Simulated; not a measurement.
Computed with DFT PBE, scalar-relativistic, plane waves, PAW. All cells share a 420 eV cutoff and Γ-centred k meshes spaced at most about 0.3 Å⁻¹ (about 0.25 or finer for metals, 2π included). No spin polarisation.

These are static total energies at zero pressure.

Two forms of Li2Zr2O3 were relaxed alike.

A.

Space group P-3m1 (No. 164). a = 3.289 Å, b = 3.289 Å, c = 13.041 Å, α = 90.00°, β = 90.00°, γ = 120.00°
```
atom  site  symmetry       x       y       z
  Li    2d       3m.  0.6667  0.3333  0.0477
  Zr    2d       3m.  0.3333  0.6667  0.6073
   O    1a      -3m.  0.0000  0.0000  0.0000
   O    2d       3m.  0.3333  0.6667  0.3270
```

B.

Space group C2/m (No. 12). a = 11.174 Å, b = 3.045 Å, c = 5.129 Å, α = 90.00°, β = 110.66°, γ = 90.00°
```csv
atom,site,symmetry,x,y,z
Li,4i,m,0.3437,0.5000,0.1558
Zr,4i,m,0.1080,0.5000,0.3087
O,2a,2/m,0.0000,0.0000,0.0000
O,4i,m,0.2496,0.0000,0.2660
```

Question: Which would you expect to be lower, and how large is the difference?

Answer: B is lower, by 144 meV/atom. A has space group P-3m1 (No. 164), 17.5 Å³/atom and no gap on its mesh; B has space group C2/m (No. 12), 11.7 Å³/atom and no gap. Counting O atoms around Li and Zr (those within 1.25 times the shortest such distance or 1.15 times the sum of covalent radii, 1.27 where that leaves under three), A has Li 3, Zr 3 and B has Li 4, Zr 5. In A, Li is surrounded by 3 O at 2.00 Å and 3 Li at 2.27 Å; around Zr lie 3 O at 2.08 Å; O on a site of symmetry -3m has 6 Li at 2.00 Å; 1 more site not described. In B, around Li lie 4 O at 2.04–2.16 Å, 2 Li at 2.63 Å, 7 Zr at 3.00–3.17 Å and 2 Li at 3.05 Å; Zr has 5 O at 2.20–2.26 Å, 7 Li at 3.00–3.17 Å and 2 Zr at 3.05 Å; O on a site of symmetry 2/m is surrounded by 2 Li at 2.16 Å and 4 Zr at 2.22 Å; 1 more site not described. Both come from invented guesses.

No dispersion correction is applied, so the spacing and binding between layers, chains or molecules are poorly described (P-3m1), and this can change margins and order among such cells. Cells relaxed within their symmetry can be saddle points.
